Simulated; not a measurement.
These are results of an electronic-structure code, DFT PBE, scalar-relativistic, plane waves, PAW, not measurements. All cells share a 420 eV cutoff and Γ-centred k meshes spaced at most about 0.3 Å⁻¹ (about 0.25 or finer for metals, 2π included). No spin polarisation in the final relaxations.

Temperature and zero-point effects are left out.

Two relaxed structures of Pd2PtSe6:

A.

```
Pd Pt Se
1.0
     6.57748    0.00000    0.00000
    -3.28874    5.69626    0.00000
     0.00000    0.00000    5.03194
Pd Pt Se
2 1 6
Direct
  0.66667 0.33333 0.00000
  0.33333 0.66667 0.00000
  0.00000 0.00000 0.00000
  0.00000 0.33093 0.25652
  0.66907 0.66907 0.25652
  0.33093 0.00000 0.25652
  0.33093 0.33093 0.74348
  0.00000 0.66907 0.74348
  0.66907 0.00000 0.74348
```

B.

```
Pd Pt Se
1.0
     3.79656    0.00000    0.00000
    -1.89828    3.28791    0.00000
     0.00000    0.00000   15.18707
Pd Pt Se
2 1 6
Direct
  0.00000 0.00000 0.33692
  0.00000 0.00000 0.66308
  0.00000 0.00000 0.00000
  0.33333 0.66667 0.08488
  0.33333 0.66667 0.42201
  0.33333 0.66667 0.74759
  0.66667 0.33333 0.25241
  0.66667 0.33333 0.57799
  0.66667 0.33333 0.91512
```

**Question.** Which placement of the atoms is lower in energy, and by how much?

**Answer.** They are level within the accuracy (3 meV/atom apart, with A the lower in these runs). The two share one framework of sites and differ in which element sits where. A has space group P-31m (No. 162), 20.9 Å³/atom and no gap on its mesh; B has space group P-3m1 (No. 164), 21.1 Å³/atom and no gap. Counting Se atoms around Pd and Pt (those within 1.25 times the shortest such distance or 1.15 times the sum of covalent radii), A and B both have Pd 6, Pt 6. In A, around Pd lie 6 Se at 2.55 Å; around Pt lie 6 Se at 2.53 Å; around Se lie 1 Pt at 2.53 Å and 2 Pd at 2.55 Å. In B, Pd is surrounded by 6 Se at 2.54 Å; Pt has 6 Se at 2.54 Å; around Se on its first site lie 3 Pt at 2.54 Å; 2 more sites not described. Both come from invented guesses.

For metals, differences of a few meV/atom aren't resolved. No dispersion correction is applied, so the spacing and binding between layers, chains or molecules are poorly described (P-31m, P-3m1), and this can change margins and order among such cells. Spin–orbit coupling, which can matter for Pt, is left out. Cells relaxed within their symmetry can be saddle points.

Time and hardware: of two of the runs behind this (PBE cell relaxation; inputs of 9 atoms), the shorter took 4 min of wall time and the longer 9.2 min, on one thread of Intel Xeon at 2.7 GHz. Launch command: `dft run input.yaml --threads 1 --pin off --max-ram 2560MiB --backend cpu --events-out ev --progress --plain --runs-dir out`. The hosts were shared, and the program was a development build.
